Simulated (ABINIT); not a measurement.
CoP: single point with LDA+U

Crystal: CoP.

```
Co P
1.0
     2.77516    0.00000    0.00000
     0.00000    2.77516    0.00000
     0.00000    0.00000    2.99938
Co P
1 1
Direct
  0.00000 0.00000 0.00000
  0.50000 0.50000 0.50000
```

The cell was built by a generator and needn't be a form met in nature.

The cell isn't the ideal one: cell stretched.

```yaml
Program: ABINIT 10.8.3 (patched build)
Task: single point
Functional: LDA
Potentials_or_basis: JTH PAW LDA v2.0
Cutoff: 599 eV
k_mesh: 8 × 8 × 7
Occupations: fermi-dirac, width 0.05 eV
Spin: collinear spin, ferromagnetic start
Starting_moments: "[2.0, 0.0] μB"
Hubbard_terms: Co d U = 3.5 eV
Double_counting_usepawu: 2
Fine-grid_cutoff: 1197.3 eV
```

```json
{"Band gap on the k mesh": "none (metal or under the smearing width)", "Net moment": "0.55 μB per cell", "Site moments": "Co +0.54; P +0.02 μB", "Valence electrons inside the program's atomic spheres": "Co 15.62; P 1.54"}
```

Levels at points of the mesh, in eV from the Fermi level:
Spin up:
| k point | band 8 | band 9 | band 10 | band 11 | band 12 | band 13 | band 14 | band 15 |
| --- | --- | --- | --- | --- | --- | --- | --- | --- |
| (0.00, 0.00, 0.00) | -1.38 | -1.26 | -1.26 | -0.89 | 1.19 | 1.19 | 5.90 | 7.01 |
| (0.50, 0.00, 0.00) | -3.23 | -2.71 | -1.09 | -1.02 | 4.05 | 4.88 | 6.11 | 7.36 |
| (0.50, 0.50, 0.00) | -3.66 | -2.20 | -2.20 | -1.50 | -0.43 | 1.99 | 2.92 | 11.24 |
Spin down:
```csv
k point,band 9,band 10,band 11,band 12,band 13,band 14
"(0.00, 0.00, 0.00)",-1.22,-1.22,-0.87,1.24,1.24,6.05
"(0.50, 0.00, 0.00)",-2.51,-1.04,0.57,4.10,4.95,6.13
"(0.50, 0.50, 0.00)",-2.17,-2.17,-0.34,0.71,2.21,2.93
```

Eigenvalues of the final occupation matrices:
```
  site  spin  trace               eigenvalues
atom 1     1   3.79  0.68 0.68 0.74 0.84 0.85
atom 1     2   3.24  0.40 0.67 0.67 0.73 0.77
```

Wall time 54 s on 1 thread of Arm Neoverse V1 (shared host), peak memory 0.1 GiB.

Caveat: a cell with one magnetic atom can't hold antiferromagnetic order, which such compounds often take; the U is typed as a test and isn't derived for this compound. The state reached can hang on the start; a lower one may exist.
